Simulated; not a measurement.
## Structures of Ca$_{3}$H$_{2}$: which is lowest?

Plane-wave DFT with scalar-relativistic PAW potentials, cutoff 420 eV, Γ-centred meshes chosen by cell and gap, Gaussian smearing with energies taken to zero width. Every cell was relaxed (cell and atoms) in a run of its own, within the symmetry of its start. Functional: PBE.

Relaxed structures (starts from databases or built by putting these elements on another compound's sites):
A. R32, 5 atoms in the computed cell, a = 6.265 Å, c = 9.878 Å; sites (symmetry × multiplicity) Ca .2 × 9, H 3. × 6; start: built
B. P-3m1, 5 atoms in the computed cell, a = 6.033 Å, c = 4.295 Å; sites (symmetry × multiplicity) Ca -3m. × 1 + 3m. × 2, H 3m. × 2; start: built

**Question.** Rank them by energy. Could pressure change the order?

**Answer.**
| structure | group | E − E(lowest) (meV/atom) | V (Å³/atom) | gap on mesh (eV) |
| --- | --- | --- | --- | --- |
| A | R32 | 0.0 | 22.39 | 0.00 |
| B | P-3m1 | 143 | 27.08 | 0.00 |

A is lowest, 143 meV/atom under B. The lowest is also the densest of these, so pressure wouldn't bring one of the others in at first order. Other structures may lie lower than all of these, and vibrations aren't counted.

Timing: of two timed runs behind this (PBE cell relaxation; inputs of 5 atoms), the shorter needed 18 s of wall time and the longer 2.9 min, on one thread of Arm Neoverse V1. Launch command: `dft run input.yaml --threads 1 --pin off --max-ram 2560MiB --backend cpu --events-out ev --progress --plain --runs-dir out`. The hosts were shared with other jobs. The program was a development build.
